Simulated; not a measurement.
Theory: DFT PBE, scalar-relativistic, plane waves, PAW. All cells share a 420 eV cutoff and Γ-centred k meshes spaced about 0.3 Å⁻¹ or finer (0.25 for metals, 2π included). No spin polarisation.

This relaxed Li2B3 cell comes from a structure search over trial cells.

```
Li B
1.0
     5.71959   -1.45876    0.00000
     5.71959    1.45876    0.00000
    -0.61706    0.00000    6.45465
Li B
4 6
Direct
  0.32211 0.32211 0.83712
  0.67789 0.67789 0.16288
  0.95256 0.95256 0.26095
  0.04743 0.04743 0.73905
  0.43055 0.43055 0.53608
  0.56945 0.56945 0.46392
  0.85506 0.85506 0.57569
  0.14494 0.14494 0.42431
  0.29213 0.29213 0.42504
  0.70787 0.70787 0.57496
```

Task: Is it a true minimum?

Result: As far as tested, yes. The phonons at Γ show no imaginary mode. (Phonon run: 12×12×6 k mesh, Gaussian smearing of 0.10 eV.) After random moves of the atoms it relaxes back. Other q points weren't tested. The optical modes at Γ run from 202 to 1155 cm⁻¹. Li on its first site has 5 B at 2.29–2.51 Å and 1 B at 2.66 Å; Li on its second site is surrounded by 6 B at 2.30–2.42 Å and 2 B at 2.65 Å; around B on its first site lie 4 B at 1.68–1.73 Å and 5 Li at 2.30–2.41 Å; B on its second site has 3 B at 1.68–1.73 Å, 2 B at 1.86 Å and 4 Li at 2.29–2.42 Å; 1 more site not described.

Phonons of metals hang on the k mesh and the smearing.

Wall times, where recorded: PBE cell relaxation (10 atoms), 4.8 min on one thread; PBE phonon run, 5.2 min on 3 threads. They ran on Arm Neoverse V1. The times give a sense of scale, and aren't a controlled comparison. The hosts were shared, so the times are rough. The program was a development build.
